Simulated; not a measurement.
These are results of DFT PBE, scalar-relativistic, plane waves, PAW, not measurements. Settings: cutoff 420 eV, Γ-centred meshes spaced at most about 0.3 Å⁻¹, and about 0.25 Å⁻¹ or finer for metals (2π included), Gaussian smearing. Collinear spin in cells that started with moments and kept them past the coarse steps, no spin elsewhere.

Each of these unrelaxed guesses is relaxed in cell and atoms within its symmetry. A guess keeps its type if space group and coordination stay and the shape of the cell changes little (axis ratios within about 15 %, angles within 6°); the volume may change.

1. AlCrO3 (collinear spin from parallel moments)

```
CELL_PARAMETERS angstrom
3.27826 0.00000 0.00000
0.00000 3.99679 0.00000
0.00000 0.00000 8.31606
ATOMIC_POSITIONS crystal
Al 0.51450 0.79090 0.93480
Al 0.02180 0.55150 0.53800
Cr 0.96930 0.71980 0.28620
Cr 0.52270 0.40660 0.12740
O 0.53440 0.79930 0.40990
O 0.39110 0.72440 0.07000
O 0.51750 0.22090 0.60130
O 0.01210 0.75820 0.75070
O 0.44020 0.21330 0.92150
O 0.00780 0.17180 0.24850
```

2. TaTi3N4 (collinear spin from parallel moments)

```
CELL_PARAMETERS angstrom
3.09412 0.00000 0.00000
-1.54706 2.67959 0.00000
0.00000 0.00000 12.14479
ATOMIC_POSITIONS crystal
Ti 0.33333 0.66667 0.25000
Ti 0.33333 0.66667 0.50000
Ti 0.33333 0.66667 0.75000
Ta 0.33333 0.66667 0.00000
N 0.00000 0.00000 0.87500
N 0.00000 0.00000 0.12500
N 0.00000 0.00000 0.37500
N 0.00000 0.00000 0.62500
```

Question: Which keep their type?

Answer: Guess 2 keeps its type.

```csv
guess,kept,start group,end group,V start (Å³/atom),V end,"b/a and c/a, end over start",nearest neighbours start,nearest neighbours end
1,no,P1,P1,10.9,10.4,"1.04, 1.13","Al 1/6, Cr 1/2, O 1/2/3","Al 3/4, Cr 5/6, O 2/3/4"
2,yes,P-6m2,P-6m2,12.6,10.2,"1.00, 0.96","N 6, Ta 6, Ti 6","N 6, Ta 6, Ti 6"
```

Neighbours count within 15 % of an atom's shortest distance; end groups are read at 0.02 Å (0.05 Å in metals).

These runs have no spin–orbit coupling, which can matter for Ta. No Hubbard U is applied to the 3d shell of Cr. The magnetic state reached may not be the lowest. Cells relaxed within their symmetry can be saddle points.

In counts of neighbours, a slash parts the counts of unlike sites.

Time and hardware: of two of the runs behind this (PBE cell relaxation; inputs of 8 to 10 atoms), the shorter needed 3.4 min of wall time and the longer 5.2 min, on 1 to 4 threads of Arm Neoverse V1 or Intel Xeon 6975P-C (Granite Rapids). Launch command of the longer: `dft run input.yaml --threads 4 --pin off --max-ram 8192MiB --backend cpu --events-out ev --progress --plain --runs-dir out`. The hosts were shared, so the times are rough. The program was a development build.
